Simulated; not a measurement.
A trial cell of K2Si6Ge3, before relaxation:

```
K Si Ge
1.0
     3.35150   -5.80497    0.00000
     3.35150    5.80497    0.00000
    -2.23434    0.00000    4.15374
K Si Ge
2 6 3
Direct
  0.33333 0.66667 0.00000
  0.66667 0.33333 0.00000
  0.13990 0.47324 0.41971
  0.47324 0.13990 0.41971
  0.80657 0.80657 0.41971
  0.19343 0.19343 0.58029
  0.52676 0.86010 0.58029
  0.86010 0.52676 0.58029
  0.83333 0.16667 0.50000
  0.16667 0.83333 0.50000
  0.50000 0.50000 0.50000
```

Theory: DFT PBE, scalar-relativistic, plane waves, PAW. Cutoff 420 eV, Gaussian smearing, Γ-centred meshes. Cell and atoms relax first on a coarse mesh and then on a finer one. In between, the cell is made exact in the group found at 0.06 Å. In metals the finer mesh still leaves noise of several meV/atom or more. The steps can't lower the symmetry of their start. No spin polarisation.

A guess keeps its type if space group and coordination stay and the shape of the cell changes little (axis ratios within about 15 %, angles within 6°); the volume may change.

Question: Will the relaxed cell still be of the starting type?

Answer: It doesn't keep its type. The symmetry stays C2/m (No. 12). The volume per atom grows by 49.9 %, from 14.7 to 22.0 Å³. The shortest distance goes from 2.26 Å (Si–Ge) to 2.31 Å (Si–Si). Counting neighbours within 15 % of an atom's shortest distance, the start has Ge 6, K 2, Si 6/7 and the end Ge 2/4, K 19, Si 4. In detail, at the end around K lie 1 K at 3.44 Å, 12 Si at 3.45–3.84 Å and 6 Ge at 3.50–3.51 Å; around Si on a site of symmetry 1 lie 2 Si at 2.37–2.41 Å, 2 Ge at 2.52–2.61 Å, 1 Ge at 3.04 Å, 4 K at 3.45–3.84 Å and 3 Si at 3.72–3.93 Å; Ge on a site of symmetry 2 has 4 Si at 2.52–2.61 Å, 3 Ge at 3.46–3.52 Å and 4 K at 3.51 Å; 2 more sites not described.

```
CELL_PARAMETERS angstrom
3.52006 -7.09988 0.00000
3.52006 7.09988 0.00000
-3.32623 0.00000 4.84722
ATOMIC_POSITIONS crystal
K 0.62096 0.37904 0.00000
K 0.37904 0.62096 0.00000
Si 0.01947 0.71700 0.75259
Si 0.71700 0.01947 0.75259
Si 0.30188 0.30188 0.38072
Si 0.69812 0.69812 0.61928
Si 0.28300 0.98053 0.24741
Si 0.98053 0.28300 0.24741
Ge 0.75657 0.24343 0.50000
Ge 0.24343 0.75657 0.50000
Ge 0.00000 0.00000 0.50000
```

The last run used an 8×8×8 mesh for its 11-atom cell and Gaussian smearing of 0.10 eV. A structure relaxed within its symmetry needn't be a true minimum.

In counts of neighbours, a slash parts the counts of unlike sites.

Wall times with 11 atoms in the input, where recorded: PBE single point, 13 s; PBE cell relaxation (2 runs), 5.9 to 14 min each. They ran on one thread of Arm Neoverse V2. Launch command: `dft run input.yaml --threads 1 --pin off --max-ram 2560MiB --backend cpu --events-out ev --progress --plain --runs-dir out`. The times give a sense of scale, and aren't a controlled comparison. The hosts were shared, and the program was a development build.
